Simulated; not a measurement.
Method: DFT PBE, scalar-relativistic, plane waves, PAW. Settings: cutoff 420 eV, Γ-centred meshes spaced at most about 0.3 Å⁻¹, and about 0.25 Å⁻¹ or finer for metals (2π included), Gaussian smearing. No spin polarisation.

Each guess is relaxed in cell and atoms at zero pressure, on a coarse mesh first where it starts far from rest and then on a converged one. The steps can't lower the symmetry of the start, but it can rise. Energies are static (0 K, no zero-point motion).

Two unrelaxed guesses for Mg3Si2N:

A.

```
Mg Si N
1.0
     4.37004    0.00000    0.00000
    -2.18502    3.78456    0.00000
     0.00000    0.00000    6.01862
Mg Si N
3 2 1
Direct
  0.66667 0.33333 0.24374
  0.66667 0.33333 0.75626
  0.33333 0.66667 0.50000
  0.00000 0.00000 0.16152
  0.00000 0.00000 0.83848
  0.00000 0.00000 0.50000
```

B.

```
Mg Si N
1.0
     4.24181    0.00000    0.00000
    -2.12091    3.67352    0.00000
     0.00000    0.00000    6.76279
Mg Si N
3 2 1
Cartesian
  2.1209 1.2245 4.3595
  0.0000 2.4490 2.4033
  0.0000 0.0000 3.3814
  2.1209 1.2245 1.7217
  0.0000 2.4490 5.0411
  0.0000 0.0000 0.0000
```

Question: Which guess leads to the lower structure, and by how much?

Answer: A ends lower, by 221 meV/atom. A: P-6m2 at 16.6 Å³/atom → P-6m2 at 19.5 Å³/atom; B: P-3m1 at 17.6 Å³/atom → P-3m1 at 15.7 Å³/atom. Counting Mg or Si atoms around N (for each partner element, those within 1.25 times its shortest distance or 1.15 times the sum of covalent radii, where it is the nearest in units of that sum or under 1.3; the shortest distance is added where it is long for a bond), the end of A has N 5 and the end of B has N 8 from 2.6 Å. End of A. Conventional cell: a = 3.702 Å, c = 9.881 Å. Mg on a site of symmetry 3m has 3 Si at 2.70 Å and 1 Mg at 2.92 Å; Si has 1 N at 1.83 Å and 6 Mg at 2.70–2.81 Å; N has 2 Si at 1.83 Å and 3 Mg at 2.14 Å; 1 more site not described. End of B. Conventional cell: a = 4.452 Å, c = 5.482 Å. Mg on a site of symmetry 3m has 3 N at 2.64 Å, 2 Si at 2.71–2.77 Å, 3 Mg at 2.84 Å, 3 Si at 3.00 Å and 3 Mg at 3.34 Å; around Si lie 5 Mg at 2.63–2.77 Å, 3 Si at 2.82 Å, 3 Mg at 3.00 Å and 3 N at 3.36 Å; around N lie 8 Mg at 2.64–2.74 Å and 6 Si at 3.36 Å; 1 more site not described.

Ends held by symmetry can be saddle points. Neither end is the lowest form computed: that has space group P4/mmm (No. 123) and lies 54 meV/atom below the better end. Even the lowest of the cells shown lies +0.14 eV/atom against the elements. Some candidate types were left out of the draw beforehand, so a known form may be missing.
